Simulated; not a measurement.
## Structure search for Ta2CN4

Computed with an electronic-structure code, DFT PBE, scalar-relativistic, plane waves, PAW. All cells share a 420 eV cutoff and Γ-centred k meshes spaced at most about 0.3 Å⁻¹ (about 0.25 or finer for metals, 2π included). No spin polarisation.

Formation energies are uncorrected and refer to the elements' standard structures at the same level (N₂ as a molecule).

Temperature and zero-point effects are left out. Only the structures computed here compete, so a lower one can exist. Spin–orbit coupling, which can matter for Ta, is left out. The reference form of C is held partly by dispersion forces, which this level lacks.

Invented guesses were relaxed alike, and ends that match in structure were merged. ΔE counts from the first row. Coordination counts N atoms around C and Ta (those within 1.25 times the shortest such distance or 1.15 times the sum of covalent radii, 1.27 where that leaves under three; a plus sign parts nearer from farther groups). The ends were matched against large subsets of the Crystallography Open Database and the Materials Project, so a missing match doesn't prove that a structure is unreported.

```tsv
#	reached from	type and space group	atoms	Å³/atom	coordination	ΔE (meV/atom)	gap on mesh (eV)	in databases
1	a cell proposed by chemical analogy	Immm (No. 71)	7	13.3	Ta 6, C 2	0	0.00	no match
2	a cell proposed by chemical analogy	P-3m1 (No. 164)	7	11.8	Ta 4+3, C 2	140	0.00	no match
3	a cell proposed by chemical analogy	Fd-3m (No. 227)	14	9.4	Ta 6, C 4	305	0.00	no match
```

The lowest: Space group Immm (No. 71), orthorhombic, a = 3.199 Å, b = 4.195 Å, c = 13.865 Å. Around Ta lie 6 N at 2.10–2.23 Å and 4 Ta at 2.97 Å; C has 2 N at 1.23 Å; N on its first site is surrounded by 4 Ta at 2.10–2.12 Å; N on its second site has 1 C at 1.23 Å and 2 Ta at 2.23 Å. Its energy over the elements is −0.58 eV/atom. It lies below the elements, which doesn't yet make it stable against other compounds or structures. An observed structure of this formula, if there is one, may be missing.

Space group Immm (No. 71). a = 3.199 Å, b = 4.195 Å, c = 13.865 Å, α = 90.00°, β = 90.00°, γ = 90.00°
```
atom  site  symmetry       x       y       z
  Ta    4j       mm2  0.5000  0.0000  0.7996
   C    2a       mmm  0.0000  0.0000  0.0000
   N    4i       mm2  0.0000  0.0000  0.6994
   N    4i       mm2  0.0000  0.0000  0.9116
```

The second: Space group P-3m1 (No. 164), trigonal, a = 3.522 Å, c = 7.697 Å. Ta is surrounded by 4 N at 2.04–2.11 Å, 3 N at 2.50 Å and 3 Ta at 3.08 Å; around C lie 2 N at 1.24 Å; N on its first site has 1 C at 1.24 Å, 1 N at 2.47 Å and 3 Ta at 2.50 Å; N on its second site has 4 Ta at 2.04–2.11 Å. Counting N atoms around C and Ta, the first has Ta 6, C 2 and the second has Ta 4+3, C 2. Cells relaxed within their symmetry can be saddle points.

```cif
data_structure
_symmetry_space_group_name_H-M 'P 1'
_symmetry_Int_Tables_number 1
_cell_length_a 3.5221
_cell_length_b 3.5221
_cell_length_c 7.6971
_cell_angle_alpha 90.000
_cell_angle_beta 90.000
_cell_angle_gamma 120.000
_cell_volume 82.69
loop_
_atom_site_label
_atom_site_type_symbol
_atom_site_fract_x
_atom_site_fract_y
_atom_site_fract_z
_atom_site_occupancy
Ta1 Ta 0.33333 0.66667 0.15014 1
Ta2 Ta 0.66667 0.33333 0.84986 1
C1 C 0.00000 0.00000 0.50000 1
N1 N 0.00000 0.00000 0.33951 1
N2 N 0.00000 0.00000 0.66049 1
N3 N 0.66667 0.33333 0.12350 1
N4 N 0.33333 0.66667 0.87650 1
```

Some types were kept out of the candidates beforehand, so the set may lack a known form.
